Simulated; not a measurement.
System: AlP (zinc blende type), 2 atoms in the cell.

```
CELL_PARAMETERS angstrom
0.00000 2.75500 2.75500
2.75500 0.00000 2.75500
2.75500 2.75500 0.00000
ATOMIC_POSITIONS crystal
Al 0.00000 0.00000 0.00000
P 0.25000 0.25000 0.25000
```

Method: r²SCAN, all-electron LAPW, point nucleus.

k-mesh 6×6×6 Γ-centred; Fermi–Dirac smearing of 0.02 eV; no spin polarisation.

Task: How large is the gap on this mesh, is it direct, and where do the band edges lie (fractions of the reciprocal vectors of this cell)?

Result: 1.95 eV, indirect from (0.000, 0.000, 0.000) to (0.000, -0.500, -0.500); the smallest direct gap is 3.75 eV.

Task: List the levels near the gap at (0.000, 0.000, 0.000), (0.000, 0.000, 0.167), (0.000, 0.000, -0.500), (0.000, 0.167, -0.500), (0.000, -0.500, -0.500), in eV from the top of the valence band (v1 is the highest filled band, c1 the lowest empty one).

Result: 
```tsv
k	v4	v3	v2	v1	c1	c2	c3
(0.000, 0.000, 0.000)	-11.84	0.00	0.00	0.00	3.75	4.92	4.92
(0.000, 0.000, 0.167)	-11.54	-1.86	-0.25	-0.25	4.03	5.37	5.37
(0.000, 0.000, -0.500)	-10.17	-5.56	-0.78	-0.78	3.21	5.20	5.20
(0.000, 0.167, -0.500)	-10.04	-5.21	-2.00	-1.22	3.70	5.49	6.34
(0.000, -0.500, -0.500)	-9.50	-5.35	-2.13	-2.13	1.95	2.84	11.75
```

A gap read on the mesh is an upper bound of this method's gap, since the mesh can miss a band edge. Semilocal functionals give gaps that mostly lie well below measured ones.
